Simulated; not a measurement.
Theory: DFT PBE, scalar-relativistic, plane waves, PAW. Cutoff 420 eV, Γ-centred meshes of about 0.25 Å⁻¹ or finer for metals and 0.3 Å⁻¹ for insulators (2π included), Gaussian smearing. Collinear spin where magnetic atoms keep a moment.

These are static total energies at zero pressure.

Two relaxed structures of Ba2RuO4:

A. (ferromagnetic moments up to 0.6 μB)

```yaml
crystal:
  lattice:
    - [-1.99908, 1.99908, 6.75941]
    - [1.99908, -1.99908, 6.75941]
    - [1.99908, 1.99908, -6.75941]
  atoms:
    - { symbol: Ba, position: [0.64544, 0.64544, 0.00000] }
    - { symbol: Ba, position: [0.35456, 0.35456, 0.00000] }
    - { symbol: Ru, position: [0.00000, 0.00000, 0.00000] }
    - { symbol: O, position: [0.50000, 0.00000, 0.50000] }
    - { symbol: O, position: [0.00000, 0.50000, 0.50000] }
    - { symbol: O, position: [0.15413, 0.15413, 0.00000] }
    - { symbol: O, position: [0.84587, 0.84587, 0.00000] }
```

B. (ferromagnetic moments up to 0.9 μB)

```yaml
crystal:
  lattice:
    - [-3.04211, 3.04211, 3.65370]
    - [3.04211, -3.04211, 3.65370]
    - [3.04211, 3.04211, -3.65370]
  atoms:
    - { symbol: Ba, position: [0.75000, 0.25000, 0.50000] }
    - { symbol: Ba, position: [0.25000, 0.75000, 0.50000] }
    - { symbol: Ru, position: [0.00000, 0.00000, 0.00000] }
    - { symbol: O, position: [0.21964, 0.21964, 0.43928] }
    - { symbol: O, position: [0.21964, 0.78036, 0.00000] }
    - { symbol: O, position: [0.78036, 0.78036, 0.56072] }
    - { symbol: O, position: [0.78036, 0.21964, 0.00000] }
```

Task: Which is lower in energy, and by how much?

Result: A is lower, by 100 meV/atom. A has the K2NiF4 type, space group I4/mmm (No. 139), 15.4 Å³/atom and no gap on its mesh; B has space group I4/mmm (No. 139), 19.3 Å³/atom and no gap. Counting O atoms around Ba and Ru (those within 1.25 times the shortest such distance or 1.15 times the sum of covalent radii), A has Ba 9, Ru 6 and B has Ba 8, Ru 4. The denser one is the lower, and pressure would at first widen the difference. In A, Ba has 9 O at 2.71–2.83 Å and 4 Ru at 3.44 Å; Ru has 6 O at 2.00–2.08 Å and 8 Ba at 3.44 Å; O on a site of symmetry mmm has 2 Ru at 2.00 Å and 4 Ba at 2.80 Å; 1 more site not described. In B, Ba has 8 O at 2.83 Å and 4 Ru at 3.55 Å; Ru is surrounded by 4 O at 1.89 Å and 8 Ba at 3.55 Å; O has 1 Ru at 1.89 Å, 2 O at 2.67 Å and 4 Ba at 2.83 Å. Both come from trial cells of a structure search.

The magnetic state reached may not be the lowest. With atoms moved at random, A came back. B had no clear such test and can be a saddle point. Some candidate types were left out of the draw beforehand, so a known form may be missing.

Wall times, where recorded: PBE cell relaxation (2 runs, 7 atoms), 3 to 5.6 min each on one thread; PBE phonon run, 14 min on 3 threads. They ran on Intel Xeon 6975P-C (Granite Rapids). Launch command of the longest: `dft run input.yaml --threads 3 --pin off --max-ram 7680MiB --backend cpu --events-out ev --progress --plain --runs-dir out`. Each time covers all that its run computed. The hosts were shared with other jobs. The program was a development build.
